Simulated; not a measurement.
# NiS2: a single-point run

Aim: a sound single-point run of NiS2. The structure is shown as the input types it. The cell is built on a prototype (3R-MoS2 type) and needn't be the phase found in nature.

Computed with an electronic-structure code (density functional or hybrid calculation with the settings of its input, plane waves (as first typed), unless a step's input says otherwise).

1 further run of the same task is left out (for a known fault of the program).

**1. The system as given**

Symmetry: R3m, No. 160, trigonal system. The conventional cell has a = 3.451 Å, b = 3.451 Å, c = 14.752 Å, α = 90.00°, β = 90.00°, γ = 120.00°. Ni (site symmetry 3m) has 6 S at 2.27 Å as nearest neighbours. S (site symmetry 3m) has 1 S at 2.18 Å and 3 Ni at 2.27 Å as nearest neighbours.

Coordinates:

```cif
data_structure
_symmetry_space_group_name_H-M 'R3m:H'
_symmetry_Int_Tables_number 160
_cell_length_a 3.4511
_cell_length_b 3.4511
_cell_length_c 14.7519
_cell_angle_alpha 90.000
_cell_angle_beta 90.000
_cell_angle_gamma 120.000
_cell_volume 152.15
loop_
_atom_site_label
_atom_site_type_symbol
_atom_site_symmetry_multiplicity
_atom_site_Wyckoff_symbol
_atom_site_fract_x
_atom_site_fract_y
_atom_site_fract_z
_atom_site_occupancy
Ni1 Ni 3 a 0.00000 0.00000 0.00003 1
S1 S 3 a 0.33333 0.66667 0.25941 1
S2 S 3 a 0.66667 0.33333 0.07389 1
```

**2. Input and run**

Input file input.yaml:

```yaml
crystal:
  lattice:
    - [1.7255316935, 0.9962361877, 4.9172994827]
    - [-1.7255316935, 0.9962361877, 4.9172994827]
    - [0.0, -1.9924723755, 4.9172994827]
  atoms:
    - { symbol: Ni, position: [-3.14065e-05, -3.14065e-05, -3.14065e-05] }
    - { symbol: S, position: [0.407258717, 0.407258717, 0.407258717] }
    - { symbol: S, position: [0.2594393562, 0.2594393562, 0.2594393562] }
kpoints:
  mp_grid: { grid: [1, 1, 1] }
hamiltonian:
  xc: r2scan
scf:
  occupations: { method: fermi_dirac, width: 0.02 }
  n_extra_bands: 4
output:
  forces: true
  stress: true
  eigenvalues: true
```

Started as:

```bash
dft run input.yaml --threads 4 --pin off --max-ram 3686MiB --backend cpu --events-out ev --progress --plain --runs-dir out
```

What happens when this is run?

This run ends as converged. It gives a pressure of 45 GPa and a largest force of 3.2 eV/Å, which is large; a structure far from rest gives such values too, whatever the setting.

The suspect setting: kpoints.mp_grid.grid is [1, 1, 1]. Band dispersion is ignored when only one k-point is used.

The test: set kpoints.mp_grid.grid to [6, 6, 6].

Time and hardware: of two timed runs behind this (inputs of 3 atoms), the shorter took 12 s of wall time and the longer 17 s, on 4 threads (processor not recorded). Among them: r2SCAN single point, 12 s. The program was a development build.
